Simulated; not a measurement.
Relaxed sheet of InAsH₂ (a trial structure of the chair type):

```yaml
crystal:
  lattice:
    - [4.35857, 0.00000, 0.00000]
    - [-2.17929, 3.77463, 0.00000]
    - [0.00000, 0.00000, 32.00000]
  periodic: [true, true, false]
  atoms:
    - { symbol: In, position: [0.33333, 0.66667, 0.51359] }
    - { symbol: As, position: [0.66667, 0.33333, 0.48665] }
    - { symbol: H, position: [0.33333, 0.66667, 0.56778] }
    - { symbol: H, position: [0.66667, 0.33333, 0.43917] }
```

All numbers below come from an electronic-structure code, DFT PBE+D3(BJ), scalar-relativistic, plane waves, PAW. Cutoff 420 eV; k points 9×9×1 on the computed 4-atom cell (Γ-centred); Gaussian smearing, width 0.02 eV; no spin polarisation. No periodic images along c.

Atoms relax at each strain; stress is positive in compression. Unstrained: gap 1.42 eV, thickness 4.115 Å.

Q: How does it respond to strain along x (y held) of -2, +2, +5 %?

A:
| strain (%) | ΔE (meV/cell) | σxx (N/m) | σyy (N/m) | gap | thickness (Å) |
| --- | --- | --- | --- | --- | --- |
| -2 | 6.3 | 0.61 | 0.25 | 1.44 eV | 4.136 |
| +2 | 5.5 | -0.54 | -0.21 | 1.28 eV | 4.095 |
| +5 | 33.3 | -1.25 | -0.52 | 1.09 eV | 4.066 |

An odd mesh misses points on the zone edge, so a gap read on it can be too wide.

Wall-clock times with 4 atoms in the input, where recorded: PBE+D3(BJ) cell relaxation, 39 s; PBE+D3(BJ) relaxation (3 runs), 52 to 69 s each. They ran on one thread (processor not recorded). The times give a sense of scale, and aren't a controlled comparison. The program was a development build.
